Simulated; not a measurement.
# RbBH4: the cost of one run

Computed with an electronic-structure code (DFT, PBE, plane-wave PAW, default files, scalar-relativistic, as far as a step names no other, unless a step's input says otherwise).

## Step 1: The system as given

Symmetry: C222, No. 21, orthorhombic system. The conventional cell has a = 5.134 Å, b = 5.368 Å, c = 3.910 Å, α = 90.00°, β = 90.00°, γ = 90.00°. Rb (site symmetry 222) is surrounded by 8 H at 2.39 to 2.46 Å. B (site symmetry 222) is surrounded by 4 H at 1.18 Å. H (site symmetry 1) has 1 B at 1.18 Å as nearest neighbours.

As a file:

```xyz
6
Lattice="2.5671 -2.6839 0.0000 2.5671 2.6839 0.0000 0.0000 0.0000 3.9098" Properties=species:S:1:pos:R:3 pbc="T T T"
Rb    0.0000    0.0000    0.0000
B     2.5671    0.0000    1.9549
H     3.2496   -0.7022    2.6218
H     1.8847    0.7022    2.6218
H     1.8847   -0.7022    1.2880
H     3.2496    0.7022    1.2880
```

The earlier run gave: gap on the mesh 5.13 eV, largest force 0.018 eV/Å, pressure 16.5 GPa.

Site by site (atoms counted from 1):

```tsv
site	atoms	first shell	V_zz (10²¹ V/m²)	η	C_Q (MHz)
Rb	1	8 H at 2.39–2.46 Å	-1.65	0.95	-5.34 (⁸⁷Rb)
B	2	4 H at 1.18 Å	0.081	0.21	0.080 (¹¹B)
H	3, 4, 5, 6	1 B at 1.18 Å	2.20	0.10	0.152 (²H)
```

V_zz is the principal component of the electric field gradient with the largest magnitude, η = (V_xx − V_yy)/V_zz and C_Q = eQV_zz/h. Quadrupole moments are those of Pyykkö's year-2017 table.

## Step 2: Settings changed: scf.occupations.method = methfessel_paxton, scf.occupations.width = 0.01, basis.ecutwfc = 51.4 Ry

Contents of input.yaml:

```yaml
crystal:
  lattice:
    - [2.56715, -2.68395, 0.0]
    - [2.56715, 2.68395, 0.0]
    - [0.0, 0.0, 3.9098]
  atoms:
    - { symbol: Rb, position: [0.0, 0.0, 0.0] }
    - { symbol: B, position: [0.5, 0.5, 0.5] }
    - { symbol: H, position: [0.7637433708, 0.5021019256, 0.6705743] }
    - { symbol: H, position: [0.2362566292, 0.4978980744, 0.6705743] }
    - { symbol: H, position: [0.4978980744, 0.2362566292, 0.3294257] }
    - { symbol: H, position: [0.5021019256, 0.7637433708, 0.3294257] }
kpoints:
  mp_grid: { grid: [8, 8, 7] }
scf:
  occupations: { method: methfessel_paxton, width: 0.01 }
hamiltonian:
  xc: pbe
  pseudopotentials: { kind: paw }
output:
  forces: true
  stress: true
  populations: true
  efg:
    quadrupole_moments_barn: { Rb: 0.1335, B: 0.04059, H: 0.00285783 }
    contact_densities: true
  write_density: true
  write_potential: true
  elf: true
  volumetric_format: npy
basis:
  ecutwfc: "51.4 Ry"
```

On the command line:

```sh
> dft run input.yaml --threads 1 --pin off --max-ram 2560MiB --backend cpu --events-out ev --progress --plain --runs-dir out
```

**Question.** How long does this run take on 1 thread of Arm Neoverse V1, shared host, and how much memory does it need?

About 22 s, with a peak of 0.46 GiB.
